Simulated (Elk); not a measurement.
## Eigenvalues along a path: Zn (bcc type)

```xyz
1
Lattice="-1.5588 1.5588 1.5588 1.5588 -1.5588 1.5588 1.5588 1.5588 -1.5588" Properties=species:S:1:pos:R:3 pbc="T T T"
Zn    0.0000    0.0000    0.0000
```

The cell is a prototype at a set volume, not relaxed; it needn't be the stable phase.

Computed with Elk 11.2.3 (with local patches); functional PBE, with spin–orbit coupling. Settings: a Γ-centred 17×17×17 k mesh, Fermi–Dirac smearing of 0.082 eV, R·Kmax = 7.5, lmax = 8, sphere radii Zn 2.42 bohr, no spin polarisation. Methods: all-electron APW+lo with Dirac cores.

Elk's basis wasn't converged run by run.

Path points, in fractions of the reciprocal vectors: Γ (0.000, 0.000, 0.000), H (0.500, -0.500, 0.500), N (0.000, 0.000, 0.500), P (0.250, 0.250, 0.250). The distance column jumps between branches of the path. Levels in eV from the Fermi level; bands 7 to 24, counted from the lowest band of the run. The gap is zero.

```
# k(1/Å) point b7 b8 b9 b10 b11 b12 b13 b14 b15 b16 b17 b18 b19 b20 b21 b22 b23 b24
0.000 Γ -10.51 -10.51 -7.90 -7.90 -7.90 -7.90 -7.64 -7.64 -7.22 -7.22 -7.22 -7.22 19.12 19.12 19.58 19.58 19.58 19.58
0.202 - -10.35 -10.35 -7.90 -7.90 -7.89 -7.89 -7.63 -7.63 -7.24 -7.24 -7.21 -7.21 17.74 17.74 18.00 18.00 18.28 18.28
0.403 - -9.88 -9.88 -7.88 -7.88 -7.86 -7.86 -7.60 -7.60 -7.30 -7.30 -7.18 -7.18 15.30 15.30 15.49 15.49 16.18 16.18
0.605 - -9.15 -9.15 -7.84 -7.84 -7.82 -7.82 -7.55 -7.55 -7.38 -7.38 -7.10 -7.10 12.95 12.95 13.12 13.12 14.15 14.15
0.806 - -8.37 -8.37 -7.81 -7.81 -7.75 -7.75 -7.51 -7.51 -7.40 -7.40 -6.79 -6.79 10.81 10.81 10.98 10.98 12.35 12.35
1.008 - -8.04 -8.04 -7.87 -7.87 -7.60 -7.60 -7.49 -7.49 -7.31 -7.31 -5.79 -5.79 8.92 8.92 9.08 9.08 10.88 10.88
1.209 - -8.03 -8.03 -8.00 -8.00 -7.47 -7.47 -7.40 -7.40 -7.20 -7.20 -4.15 -4.15 7.29 7.29 7.45 7.45 9.74 9.74
1.411 - -8.14 -8.14 -8.13 -8.13 -7.34 -7.34 -7.27 -7.27 -7.07 -7.07 -2.13 -2.13 5.96 5.96 6.12 6.12 8.92 8.92
1.612 - -8.27 -8.27 -8.25 -8.25 -7.20 -7.20 -7.15 -7.15 -6.97 -6.97 0.18 0.18 4.96 4.96 5.11 5.11 8.37 8.37
1.814 - -8.35 -8.35 -8.34 -8.34 -7.09 -7.09 -7.07 -7.07 -6.88 -6.88 2.61 2.61 4.34 4.34 4.49 4.49 8.02 8.02
2.015 H -8.37 -8.37 -8.37 -8.37 -7.05 -7.05 -7.05 -7.05 -6.84 -6.84 4.04 4.04 4.27 4.27 4.27 4.27 7.68 7.68
2.219 - -8.35 -8.35 -8.34 -8.34 -7.11 -7.11 -7.06 -7.06 -6.88 -6.88 3.29 3.29 3.42 3.42 4.42 4.42 8.24 8.24
2.423 - -8.27 -8.27 -8.24 -8.24 -7.27 -7.27 -7.13 -7.13 -6.92 -6.92 1.90 1.90 2.00 2.00 5.05 5.05 8.67 8.67
2.626 - -8.20 -8.20 -8.07 -8.07 -7.49 -7.49 -7.25 -7.25 -6.93 -6.93 0.47 0.47 0.84 0.84 6.05 6.05 9.24 9.24
2.830 - -8.20 -8.20 -7.89 -7.89 -7.67 -7.67 -7.34 -7.34 -6.92 -6.92 -0.80 -0.80 -0.01 -0.01 7.35 7.35 10.04 10.04
3.033 - -8.30 -8.30 -7.97 -7.97 -7.55 -7.55 -7.32 -7.32 -6.90 -6.90 -1.82 -1.82 -0.56 -0.56 8.89 8.89 11.07 11.07
3.237 - -8.42 -8.42 -8.09 -8.09 -7.37 -7.37 -7.25 -7.25 -6.88 -6.88 -2.50 -2.50 -0.87 -0.87 10.50 10.50 12.21 12.21
3.441 N -8.47 -8.47 -8.13 -8.13 -7.31 -7.31 -7.19 -7.19 -6.87 -6.87 -2.74 -2.74 -0.96 -0.96 11.46 11.46 12.87 12.87
3.644 - -8.46 -8.46 -8.12 -8.12 -7.31 -7.31 -7.20 -7.20 -6.92 -6.92 -4.17 -4.17 0.78 0.78 11.68 11.68 13.05 13.05
3.848 - -8.45 -8.45 -8.08 -8.08 -7.32 -7.32 -7.24 -7.24 -7.03 -7.03 -5.89 -5.89 3.48 3.48 12.32 12.32 13.59 13.59
4.051 - -8.58 -8.58 -8.02 -8.02 -7.39 -7.39 -7.34 -7.34 -7.13 -7.13 -7.09 -7.09 6.50 6.50 13.35 13.35 14.48 14.48
4.255 - -9.16 -9.16 -7.96 -7.96 -7.76 -7.76 -7.44 -7.44 -7.28 -7.28 -7.18 -7.18 9.82 9.82 14.71 14.71 15.68 15.68
4.458 - -9.87 -9.87 -7.92 -7.92 -7.84 -7.84 -7.57 -7.57 -7.26 -7.26 -7.20 -7.20 13.38 13.38 16.35 16.35 17.15 17.15
4.662 - -10.35 -10.35 -7.90 -7.90 -7.88 -7.88 -7.63 -7.63 -7.23 -7.23 -7.21 -7.21 17.08 17.08 18.16 18.16 18.70 18.70
4.866 Γ -10.51 -10.51 -7.90 -7.90 -7.90 -7.90 -7.64 -7.64 -7.22 -7.22 -7.22 -7.22 19.12 19.12 19.58 19.58 19.58 19.58
5.071 - -10.34 -10.34 -7.90 -7.90 -7.88 -7.88 -7.63 -7.63 -7.23 -7.23 -7.22 -7.22 17.42 17.42 17.86 17.86 17.97 17.97
5.276 - -9.86 -9.86 -7.92 -7.92 -7.86 -7.86 -7.55 -7.55 -7.25 -7.25 -7.21 -7.21 14.57 14.57 14.96 14.96 15.03 15.03
5.482 - -9.12 -9.12 -7.95 -7.95 -7.89 -7.89 -7.35 -7.35 -7.28 -7.28 -7.15 -7.15 11.77 11.77 12.22 12.22 12.29 12.29
5.687 - -8.36 -8.36 -8.00 -8.00 -7.94 -7.94 -7.29 -7.29 -7.22 -7.22 -6.69 -6.69 9.20 9.20 9.76 9.76 9.84 9.84
5.892 - -8.07 -8.07 -8.05 -8.05 -7.82 -7.82 -7.28 -7.28 -7.19 -7.19 -5.50 -5.50 6.94 6.94 7.59 7.59 7.67 7.67
6.098 - -8.07 -8.07 -8.06 -8.06 -7.68 -7.68 -7.26 -7.26 -7.16 -7.16 -3.75 -3.75 5.05 5.05 5.70 5.70 5.79 5.79
6.303 - -8.06 -8.06 -8.03 -8.03 -7.68 -7.68 -7.23 -7.23 -7.15 -7.15 -1.61 -1.61 3.55 3.55 4.10 4.10 4.18 4.18
6.508 - -8.02 -8.02 -7.99 -7.99 -7.75 -7.75 -7.19 -7.19 -7.16 -7.16 0.85 0.85 2.45 2.45 2.79 2.79 2.86 2.86
6.611 P -8.00 -8.00 -8.00 -8.00 -7.77 -7.77 -7.18 -7.18 -7.18 -7.18 1.96 1.96 2.21 2.21 2.32 2.32 2.32 2.32
6.714 - -8.04 -8.04 -7.97 -7.97 -7.75 -7.75 -7.20 -7.20 -7.16 -7.16 1.68 1.68 1.78 1.78 1.85 1.85 3.64 3.64
6.919 - -8.15 -8.15 -7.93 -7.93 -7.67 -7.67 -7.25 -7.25 -7.14 -7.14 1.09 1.09 1.16 1.16 1.26 1.26 6.68 6.68
7.124 - -8.19 -8.19 -7.91 -7.91 -7.63 -7.63 -7.27 -7.27 -7.13 -7.13 0.76 0.76 0.82 0.82 1.08 1.08 9.96 9.96
7.330 - -8.11 -8.11 -7.95 -7.95 -7.70 -7.70 -7.21 -7.21 -7.12 -7.12 0.77 0.77 0.83 0.83 1.13 1.13 13.28 13.28
7.535 - -8.03 -8.03 -8.00 -8.00 -7.78 -7.78 -7.12 -7.12 -7.11 -7.11 1.13 1.13 1.20 1.20 1.41 1.41 15.03 15.03
7.740 - -8.15 -8.15 -8.10 -8.10 -7.58 -7.58 -7.10 -7.10 -7.02 -7.02 1.77 1.77 1.87 1.87 1.93 1.93 13.12 13.12
7.946 - -8.26 -8.26 -8.24 -8.24 -7.31 -7.31 -7.08 -7.08 -6.94 -6.94 2.62 2.62 2.73 2.73 2.78 2.78 10.69 10.69
8.151 - -8.34 -8.34 -8.34 -8.34 -7.12 -7.12 -7.06 -7.06 -6.88 -6.88 3.53 3.53 3.70 3.70 3.75 3.75 8.64 8.64
8.356 H -8.37 -8.37 -8.37 -8.37 -7.05 -7.05 -7.05 -7.05 -6.84 -6.84 4.04 4.04 4.27 4.27 4.27 4.27 7.68 7.68
10.102 P -8.00 -8.00 -8.00 -8.00 -7.77 -7.77 -7.18 -7.18 -7.18 -7.18 1.96 1.96 2.21 2.21 2.32 2.32 2.32 2.32
10.203 - -8.03 -8.03 -7.98 -7.98 -7.75 -7.75 -7.19 -7.19 -7.16 -7.16 1.43 1.43 1.46 1.46 2.89 2.89 3.17 3.17
10.404 - -8.09 -8.09 -8.05 -8.05 -7.61 -7.61 -7.24 -7.24 -7.15 -7.15 -0.03 -0.03 0.40 0.40 4.64 4.64 5.13 5.13
10.606 - -8.21 -8.21 -8.12 -8.12 -7.40 -7.40 -7.27 -7.27 -7.12 -7.12 -1.26 -1.26 -0.31 -0.31 6.73 6.73 7.31 7.31
10.807 - -8.37 -8.37 -8.13 -8.13 -7.29 -7.29 -7.23 -7.23 -7.04 -7.04 -2.17 -2.17 -0.74 -0.74 9.02 9.02 9.71 9.71
11.009 - -8.46 -8.46 -8.13 -8.13 -7.31 -7.31 -7.19 -7.19 -6.90 -6.90 -2.68 -2.68 -0.94 -0.94 11.06 11.06 12.18 12.18
11.110 N -8.47 -8.47 -8.13 -8.13 -7.31 -7.31 -7.19 -7.19 -6.87 -6.87 -2.74 -2.74 -0.96 -0.96 11.46 11.46 12.87 12.87
```

Cost: the Elk run behind this took 80 s of wall time on one thread of Arm Neoverse V1. Launch command: `OMP_NUM_THREADS=1 elk`. The host was shared, so the time is rough.
